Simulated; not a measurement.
# Notes on TiO3

```
Ti O
1.0
     3.72226   -0.03200   -0.03722
    -0.03200    3.73769    0.13484
    -0.03722    0.13484    3.63156
Ti O
1 3
Direct
  0.50032 0.48953 0.49492
  0.97086 0.00322 0.49554
  0.47743 0.01045 0.97925
  0.99879 0.51157 0.99619
```

Method: r2SCAN, spin-orbit coupling; PAW, plane waves to 500 eV, 5×5×5 (shifted by 0, 0.5, 0.5 steps) mesh, gaussian occupations (width 0.1524 eV), atoms fixed.

Magnetic state (reached from a saved solution, and it need not be the lowest): Ti1 along (-0.01, 0.04, 1.00), O2 along (0.01, -0.04, -1.00), O3 along (0.01, -0.04, -1.00), O4 along (0.01, -0.04, -1.00).

Q: What does the stress say?

A: The pressure is -35.1 GPa (compression positive), so with the atoms held at these fractions the cell would first shrink; the forces are large, so a full relaxation may end otherwise. The principal stresses -36.1, -35.7, -33.5 GPa differ, so its shape would change too.

Q: What happens at the Fermi level?

A: It is a metal, with about 1.5 states/eV a cell as the mean within 0.25 eV of the Fermi level, mostly Ti d (66 %) and O p (31 %).

Q: Which atom feels the largest force, and which way?

A: The largest is on Ti1: 1.07 eV/Å, components (0.65, -0.80, 0.30). It makes 45° with the line to a nearest neighbour, O3 at 2.42 Å, pointing towards it.

Q: How is the charge shared?

A: Bader charges in e: Ti +2.11, O -0.72 to -0.67. In the mean Ti gives up most and O takes most.

Q: How large are the moments?

A: Ti1 1.05, O2 1.07, O3 1.00, O4 0.98 μB of spin moment in Bader basins; net size 2.00 μB a cell.

Origin: a cell with a point defect, so it need not be a known compound. Caveats: the k mesh is coarse if the cell is a metal; atoms or cell far from equilibrium; wide smearing.

The run behind this (4 atoms in its input) took 3.2 min of wall time on 2 threads (processor not recorded). The program was a development build.
